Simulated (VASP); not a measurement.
**AlP in VASP 6.6.1, single-point calculation**

INCAR

```
EDIFF = 1E-7
LREAL = .FALSE.
SIGMA = 0.2
LWAVE = .FALSE.
NSW = 0
NELM = 52
PREC = Accurate
ISMEAR = -5
LCHARG = .FALSE.
GGA = RE
ENCUT = 600
ISIF = 2
NBANDS = 11
LASPH = .TRUE.
IBRION = -1
```

KPOINTS

```
KPOINTS created by Atomic Simulation Environment
0
Gamma
8 8 8
0 0 0
```

POSCAR

```
Al P
 1.0000000000000000
     0.0000000000000000    2.7392572088392972    2.7392572088392972
     2.7392572088392972    0.0000000000000000    2.7392572088392972
     2.7392572088392972    2.7392572088392972    0.0000000000000000
 Al  P
   1   1
Cartesian
  0.0000000000000000  0.0000000000000000  0.0000000000000000
  1.3696286044196486  1.3696286044196486  1.3696286044196486
```

The recommended PBE PAW datasets give the neutral cell 8 valence electrons.

Command

```
mpirun -np 1 vasp_std
```

OSZICAR

```
N       E                     dE             d eps       ncg     rms          rms(c)
DAV:   1     0.127668431972E+02    0.12767E+02   -0.34556E+03   646   0.635E+02
DAV:   2    -0.923779884814E+01   -0.22005E+02   -0.21075E+02   836   0.918E+01
DAV:   3    -0.102107888646E+02   -0.97299E+00   -0.97047E+00   816   0.186E+01
DAV:   4    -0.102193219286E+02   -0.85331E-02   -0.85317E-02   753   0.205E+00
DAV:   5    -0.102194759107E+02   -0.15398E-03   -0.15398E-03   807   0.269E-01    0.507E+00
DAV:   6    -0.993346585077E+01    0.28601E+00   -0.57862E-01   710   0.285E+00    0.323E+00
DAV:   7    -0.989913512218E+01    0.34331E-01   -0.22222E-01   755   0.195E+00    0.153E+00
DAV:   8    -0.990225003856E+01   -0.31149E-02   -0.17771E-02   727   0.674E-01    0.284E-01
DAV:   9    -0.990219115119E+01    0.58887E-04   -0.66142E-04   786   0.147E-01    0.124E-01
DAV:  10    -0.990249870760E+01   -0.30756E-03   -0.53144E-04   704   0.124E-01    0.221E-02
DAV:  11    -0.990250637063E+01   -0.76630E-05   -0.43225E-05   818   0.301E-02    0.105E-02
DAV:  12    -0.990250842724E+01   -0.20566E-05   -0.32867E-06   716   0.111E-02    0.602E-03
DAV:  13    -0.990250926856E+01   -0.84131E-06   -0.13147E-06   755   0.613E-03    0.282E-03
DAV:  14    -0.990250922799E+01    0.40568E-07   -0.32911E-08   555   0.108E-03
   1 F= -.99025092E+01 E0= -.99025092E+01  d E =0.000000E+00
```

Standard output (part)

```
POSCAR found type information on POSCAR AlP
 POSCAR found :  2 types and       2 ions
 LDA part: xc-table for (Slater+PW92), standard interpolation
 POSCAR, INCAR and KPOINTS ok, starting setup
 WAVECAR not read
 entering main loop
```

From OUTCAR

```
k-points           NKPTS =     29   k-points in BZ     NKDIM =     29   number of bands    NBANDS=     11

   NELECT =       8.0000    total number of electrons

   dimension x,y,z NGX =    32 NGY =   32 NGZ =   32
   dimension x,y,z NGXF=    64 NGYF=   64 NGZF=   64

  energy-cutoff  :      600.00
  volume of cell :       41.11
      direct lattice vectors                 reciprocal lattice vectors
     0.000000000  2.739257209  2.739257209    -0.182531235  0.182531235  0.182531235
     2.739257209  0.000000000  2.739257209     0.182531235 -0.182531235  0.182531235
     2.739257209  2.739257209  0.000000000     0.182531235  0.182531235 -0.182531235

 k-points in reciprocal lattice and weights: KPOINTS created by Atomic Simulation Env
   0.00000000  0.00000000  0.00000000       0.002
   0.12500000  0.00000000  0.00000000       0.016
   0.25000000  0.00000000  0.00000000       0.016
   0.37500000  0.00000000  0.00000000       0.016
   0.50000000  0.00000000  0.00000000       0.008
   0.12500000  0.12500000  0.00000000       0.012
   0.25000000  0.12500000  0.00000000       0.047
   0.37500000  0.12500000  0.00000000       0.047
   ...

 E-fermi :   4.5508

 k-point     1 :       0.0000    0.0000    0.0000
  band No.  band energies     occupation
      1      -6.8837      2.00000
      2       4.5437      2.00000
      3       4.5437      2.00000
      4       4.5437      2.00000
      5       7.8693      0.00000
      6       9.1165      0.00000
      7       9.1165      0.00000
      8       9.1165      0.00000
      9      13.3435      0.00000
     10      13.3435      0.00000
     11      14.9341      0.00000

 k-point     2 :       0.1250    0.0000    0.0000
  band No.  band energies     occupation
      1      -6.7138      2.00000
      2       3.3392      2.00000
      3       4.3977      2.00000
      4       4.3977      2.00000
      5       8.2766      0.00000
      6       9.3968      0.00000
      7       9.3968      0.00000
      8       9.6476      0.00000
      9      12.8733      0.00000
     10      12.8733      0.00000
     11      15.5529      0.00000

 k-point     3 :       0.2500    0.0000    0.0000
  band No.  band energies     occupation
      1      -6.2359      2.00000
      2       1.4123      2.00000
      3       4.1071      2.00000
      4       4.1071      2.00000
      5       7.9022      0.00000
      6       9.7027      0.00000
      7       9.7027      0.00000
      8      11.4890      0.00000
      9      12.8591      0.00000
     10      12.8591      0.00000
     11      14.9925      0.00000

 k-point     4 :       0.3750    0.0000    0.0000
  band No.  band energies     occupation
      1      -5.5962      2.00000
      2      -0.2080      2.00000
      3       3.8740      2.00000
      4       3.8740      2.00000
      5       7.5302      0.00000
      6       9.5218      0.00000
      7       9.5218      0.00000
      8      12.7596      0.00000
      9      14.2371      0.00000
     10      14.2371      0.00000
     11      15.2361      0.00000

 k-point     5 :       0.5000    0.0000    0.0000
  band No.  band energies     occupation
      1      -5.2358      2.00000
      2      -0.9076      2.00000
      3       3.7893      2.00000
      4       3.7893      2.00000
      5       7.3957      0.00000
      6       9.3824      0.00000
      7       9.3824      0.00000
      8      12.8858      0.00000
      9      16.0178      0.00000
     10      16.0178      0.00000
     11      16.4303      0.00000

 ...

  Total        0.6177475      0.6177475      0.6177475     -0.0000000      0.0000000      0.0000000
  in kB       24.0764900     24.0764900     24.0764900     -0.0000000      0.0000000      0.0000000
  external PRESSURE =      24.0764900 kB  Pullay stress =       0.0000000 kB

 POSITION                                       TOTAL-FORCE (eV/Angst)
 -----------------------------------------------------------------------------------
      0.00000      0.00000      0.00000        -0.000000     -0.000000     -0.000000
      1.36963      1.36963      1.36963         0.000000      0.000000      0.000000
 -----------------------------------------------------------------------------------
    total drift:                               -0.000000     -0.000000     -0.000000

  FREE ENERGIE OF THE ION-ELECTRON SYSTEM (eV)
  ---------------------------------------------------
  free  energy   TOTEN  =        -9.9025092280 eV

  energy  without entropy=       -9.9025092280  energy(sigma->0) =       -9.90250923
```

It converged. Results: gap between bands v and c on the k mesh 1.66 eV; least direct gap on the k mesh 3.33 eV; pressure 2.4 GPa. Band v is the last that the valence electrons fill when counted band by band, and c is the next.

On sound settings PBEsol gives a gap of 1.46 eV on its mesh and a pressure of -0.3 GPa for the intended cell.

The run took about 10 s on one core of a shared host (Intel Xeon Platinum 8488C) and held 0.17 GiB at most.
